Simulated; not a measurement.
## Pressure against volume in SiB₅C

The structure comes from a proposed guess, relaxed at this level; another structure or a mixture of phases may lie lower.

These are results of DFT PBE, scalar-relativistic, plane waves, PAW, not measurements. The final run on the 14-atom cell used 420 eV, a Γ-centred 6×6×6 mesh, 0.02 eV smearing and no spin polarisation.

Space group C2/m (No. 12). a = 8.554 Å, b = 6.110 Å, c = 5.271 Å, α = 90.00°, β = 115.83°, γ = 90.00°
```
atom  site  symmetry       x       y       z
  Si    4i         m  0.8971  0.5000  0.5886
   B    8j         1  0.6687  0.6543  0.9841
   B    4i         m  0.5135  0.5000  0.6754
   B    8j         1  0.9454  0.7716  0.8143
   C    4i         m  0.6776  0.5000  0.2675
```

The cell was set to several volumes, with shape and atoms relaxed at each where symmetry leaves them free. Pressure is positive in compression, and energies count from the lowest row.

```
row  V (Å³/atom)  P (GPa)  ΔE (meV/atom)  gap on mesh (eV)
  1        7.793    31.64           95.2              2.31
  2        8.059    22.01           50.9              2.37
  3        8.324        ?              ?                 ?
  4        8.590     6.34            5.1              2.45
  5        8.856     0.00            0.0              2.47
  6        9.121    -5.51            4.7              2.49
  7        9.387   -10.30           17.9              2.51
  8        9.741   -15.70           46.8              2.53
```

Problem. Find B = −V·ΔP/ΔV from rows 4 and 6 and from rows 1 and 2, and from the two its slope B′ and its value B0 at zero pressure.

Solution. Rows 4 and 6 give −(8.590 + 9.121)/2 × (-5.51 − (6.34))/(9.121 − 8.590) = 197.6 GPa at a mean pressure of 0.42 GPa. Rows 1 and 2 give −(7.793 + 8.059)/2 × (22.01 − (31.64))/(8.059 − 7.793) = 286.9 GPa at a mean pressure of 26.83 GPa. So B′ = (286.9 − 197.6)/(26.83 − (0.42)) = 3.38 and B0 = 197.6 − 3.38 × (0.42) = 196.2 GPa. A third-order Birch–Murnaghan fit to all the energies gives B0 = 196.6 GPa and B′ = 3.6.

Problem. Estimate the pressure and energy of row 3.

Solution. From row 5, V0 = 8.856 × (1 + (0.00)/196.2) = 8.856 Å³/atom. Murnaghan's form P = (B0/B′)·[(V0/V)^B′ − 1] gives (196.2/3.38) × [(8.856/8.324)^3.38 − 1] = 13.52 GPa; the computed pressure is 13.63 GPa, so the estimate is off by -0.11 GPa. The work of compression from row 4, with the mean of the two pressures, gives ΔE = 5.1 + (13.52 + 6.34)/2 × (8.590 − 8.324)/160.2 × 1000 = 21.6 meV/atom (1 eV/Å³ = 160.2 GPa); the computed value is 21.6 meV/atom.

Problem. Fit the gap against pressure through the other rows and estimate it at the computed pressure of row 3.

Solution. Over the 7 rows the mean pressure is 4.0686 GPa and the mean gap is 2.447 eV. The sums of products of deviations are S_xx = 1793 and S_xy = -8.203, so the slope is -8.203/1793 = -0.004575 (r = -0.99, rms misfit 0.01 eV). At 13.63 GPa the line gives 2.447 + (-0.004575) × (13.63 − 4.0686) = 2.40 eV. The computed value is 2.43 eV, so the line is off by -0.03 eV, more than the largest miss among the fitted rows (0.01 eV).

Kohn–Sham gaps at this level usually fall short of measured ones. All volumes keep the k mesh of the relaxed cell. A later test with randomly moved atoms came back to the same energy, though modes that don't fit the test's cell weren't probed.

Wall time of the runs with 14 atoms in the input, where recorded: PBE cell relaxation (2 runs), 60 to 88 s each; PBE fixed-volume relaxation (7 runs), 2.1 to 3.1 min each. They ran on one thread of Intel Xeon at 2.5 GHz (Skylake/Cascade Lake). Launch command: `dft run input.yaml --threads 1 --pin off --max-ram 2560MiB --backend cpu --events-out ev --progress --plain --runs-dir out`. Each time covers all that its run computed. The hosts were shared, so the times are rough. The program was a development build.
